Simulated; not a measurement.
# A series in volume per atom on ScF3

Kohn-Sham gap and band edges on the k mesh of a periodic cell at fixed atoms; k points in fractions of the reciprocal cell vectors; the gap counts as zero where a band crosses the Fermi level or it is under half the smearing width; plane waves with PAW datasets, Gamma-centred k mesh. The results are calculated, by an electronic-structure code.

Cell of the first row (space group Pm-3m, No. 221):
```
CELL_PARAMETERS angstrom
3.89370 0.00000 0.00000
0.00000 3.89370 0.00000
0.00000 0.00000 3.89370
ATOMIC_POSITIONS crystal
Sc 0.50000 0.50000 0.50000
F 0.00000 0.50000 0.50000
F 0.50000 0.00000 0.50000
F 0.50000 0.50000 0.00000
```

Settings of every row: functional PBE; dispersion none; spin none; wave cutoff 420 eV; k mesh 6x6x6; occupations gaussian; smearing width 0.02 eV.

Limits: semilocal functionals tend to give too small a gap; the cell comes from a prototype or a list of computed structures and needn't be the stable phase.

Limits of some rows: xc potential rough in thin density (row 7).

```csv
row,volume per atom (Å³),band gap (eV),least direct gap (eV)
1,14.758,6.812,7.335
2,15.261,6.641,7.168
3,15.764,6.472,6.999
4,16.267,6.307,6.829
5,16.77,6.144,6.66
6,17.273,?,?
7,17.776,5.828,6.319
8,18.447,5.625,6.087
```

Question: what band gap and least direct gap should row 6 give?

Worked fit of band gap. Take t = volume per atom − 16, in Å³. The shown rows have t = -1.242, -0.739, -0.236, 0.267, 0.77, 1.776, 2.447. Least squares give band gap = 6.3941 − 0.32921 × t + 0.00604 × t² eV; a straight line predicts inner rows, each left out in turn, worse (root mean square 0.0074 against 0.00047 eV). All shown rows lie on it to the printed digit. The withheld row has t = 1.273, so the fit gives 6.3941 − 0.32921 × (1.273) + 0.00604 × (1.273)² = 5.985 eV.

The calculation gave 5.984 eV. The fit lies 0.001 eV (0.084 % of the column's range) above it, one unit of the last digit.

Worked fit of least direct gap. Take t = volume per atom − 16, in Å³. The shown rows have t = -1.242, -0.739, -0.236, 0.267, 0.77, 1.776, 2.447. Least squares give least direct gap = 6.9198 − 0.33625 × t − 0.00156 × t² eV; a straight line predicts inner rows, each left out in turn, worse (root mean square 0.0019 against 0.0011 eV). The rows lie off it by 0.000, 0.001, 0.000, -0.001, 0.000, 0.001, -0.001. The withheld row has t = 1.273, so the fit gives 6.9198 − 0.33625 × (1.273) − 0.00156 × (1.273)² = 6.489 eV.

The calculation gave 6.492 eV. The fit lies 0.003 eV (0.24 % of the column's range) below it; its largest miss of a shown row is 0.001 eV.

Cost: 8 timed runs behind this (PBE single point; inputs of 4 atoms) needed 1.5 to 29 s of wall time each (median 1.7 s), on one thread of Arm Neoverse V1. Launch command: `dft run input.yaml --threads 1 --pin off --max-ram 2560MiB --backend cpu --events-out ev --progress --plain --runs-dir out`. The hosts were shared with other jobs. The program was a development build.
